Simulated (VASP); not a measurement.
# MgO: relaxation with set parts of the cell free, by free to move

MgO, P1 (no. 1), 8 atoms in the cell. SCAN, constrained relaxation; PAW potentials Mg, O (PBE set).

| Free to move | Volume (Å³/atom) | Pressure in a fresh run at the final cell (GPa) | Pressure printed at the end of the relaxation (GPa) | Ionic steps, all stages | Electronic steps, all stages | Time (s) |
|---|---|---|---|---|---|---|
| atoms | 9.371 | -3.70 | -3.70 | 11 | 145 | 517 |
| atoms, shape and volume | 9.164 | 0.00 | 0.00 | 13 | 153 | 494 |
| atoms and shape at fixed volume | 9.371 | -3.66 | -3.66 | 11 | 144 | 473 |
| shape alone | 9.371 | -3.15 | -3.14 | 10 | 111 | 363 |
| shape and volume | 9.192 | 0.01 | 0.05 | 11 | 125 | 426 |
| volume alone | 9.196 | 0.01 | 0.00 | 7 | 106 | 372 |
| atoms and volume | 9.163 | 0.03 | 0.03 | 13 | 150 | 577 |
| atoms and the z components of the lattice | 9.271 | -1.91 | -1.91 | 11 | 142 | 505 |
| atoms and the x and y components of the lattice | 9.191 | -0.49 | -0.49 | 12 | 148 | 443 |
| atoms and the y and z components of the lattice | 9.191 | -0.49 | -0.49 | 13 | 156 | 512 |

Limits: the start was distorted on purpose (random strain, atoms moved at random), so the space group given is the start's and not the crystal's.

## Input of the first row

INCAR.step1:
```
SYSTEM = MgO
  PREC = Accurate
  ENCUT = 550
  EDIFF = 1E-6
  ISMEAR = 0
  SIGMA = 0.05
  LREAL = .False.
  LASPH = .True.
  NELM = 100
  ALGO = Normal
  LWAVE = .False.
  LCHARG = .False.
  METAGGA = SCAN
  LMIXTAU = .True.
  IBRION = 2
  NSW = 80
  ISIF = 2
  EDIFFG = -0.01
  POTIM = 0.5
  ISYM = 0
  KPAR = 4
```

INCAR.step3, as INCAR.step1 but for:
```
- IBRION = 2
- NSW = 80
- EDIFFG = -0.01
- POTIM = 0.5
+ NSW = 0
```

KPOINTS:
```
k-points
0
Gamma
  4 4 4
```

POSCAR.step1:
```
MgO
1.0
    4.2084970000     -0.0100980000     -0.0043310000
   -0.0100980000      4.2319730000      0.0215470000
   -0.0043310000      0.0215470000      4.2092930000
Mg O
4 4
Direct
    0.0071040000      0.0045740000      0.0009840000
   -0.0110540000      0.5054960000      0.5022610000
    0.4973840000      0.0019260000      0.5013600000
    0.5065370000      0.4958390000      0.0033660000
    0.4951870000     -0.0062680000     -0.0079640000
    0.5098930000      0.4959630000      0.4941250000
   -0.0053130000     -0.0073070000      0.4974350000
    0.0002630000      0.5097770000      0.0084320000
```

POSCAR.step3:
```
MgO
1.0
    4.2084970000     -0.0100980000     -0.0043310000
   -0.0100980000      4.2319730000      0.0215470000
   -0.0043310000      0.0215470000      4.2092930000
Mg O
4 4
Direct
    0.0000114084      0.0000024679      0.9999600455
    0.9999834207      0.4999726277      0.4999925968
    0.4999687565      0.9999287980      0.4999686927
    0.5000208897      0.4999679410      0.0000021393
    0.5000005703      0.0000048474      0.9999972373
    0.5000118954      0.5000275414      0.5000295964
    0.9999797474      0.0000488392      0.5000062111
    0.0000243114      0.5000469374      0.0000424809
```

Commands (each step's output is kept before the next begins):
```
cat potpaw_PBE.64/Mg/POTCAR potpaw_PBE.64/O/POTCAR > POTCAR
cp INCAR.step1 INCAR
cp POSCAR.step1 POSCAR
mpirun -np 4 vasp_std > vasp.out
cp CONTCAR POSCAR
mpirun -np 4 vasp_std > vasp.out
# POSCAR: the CONTCAR of the step before
cp INCAR.step3 INCAR
cp POSCAR.step3 POSCAR
mpirun -np 4 vasp_std > vasp.out
```

Changes of the last row against the first:
```
(steps 1 and 2)
- ISIF = 2
+ ISIF = 3
+ LATTICE_CONSTRAINTS = .FALSE. .TRUE. .TRUE.
```

VASP 6.6.1 took 517 s on 4 cores (Intel Xeon 6975P-C (Granite Rapids)), a shared host.
